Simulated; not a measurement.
A single layer of GdSCl after relaxation:

```
CELL_PARAMETERS angstrom
3.87868 0.00000 0.00000
-1.93934 3.35903 0.00000
0.00000 0.00000 32.00000
ATOMIC_POSITIONS crystal
Gd 0.00000 0.00000 0.50434
S 0.33333 0.66667 0.54904
Cl 0.33333 0.66667 0.44662
```

Method: DFT PBE+U+D3(BJ), scalar-relativistic, plane waves, PAW. Plane waves to 420 eV, a k mesh through Γ of 9×9×1 on the computed 3-atom cell and Gaussian smearing (0.02 eV); U_eff Gd 6.00 eV on the f shells (Löwdin-orthogonalised atomic orbitals); collinear spin with starting moments 7.7 0.0 0.0 μB. No periodic images along c.

```json
{
 "Band gap on the sampled k points": "2.48 eV",
 "Least direct gap": "2.49 eV (nearly direct)",
 "Ionisation potential from the Kohn-Sham band edge": "7.57 eV (top face), 6.90 eV (bottom face)",
 "Electron affinity from the Kohn-Sham band edge": "5.09 eV (top face), 4.42 eV (bottom face)",
 "Moment": "7.00 μB per cell",
 "Bader charges (e)": "Gd1 1.82, S2 -1.09, Cl3 -0.73"
}
```

The state reached may not be the lowest one. Spin-orbit coupling is left out, which matters for the bands of heavy elements. The sheet is a generated trial structure of the 1H type, which may not exist.

Time and hardware: the PBE+U+D3(BJ) single point behind this (3 atoms in its input) took 29 s of wall time on 4 threads of AMD EPYC 9R14 (Zen 4), with a peak memory of 1.3 GiB. Launch command: `dft run input.yaml --threads 4 --pin off --max-ram 10240MiB --backend cpu --events-out ev --progress --plain --runs-dir out`. The host was shared with other jobs. The program was a development build.
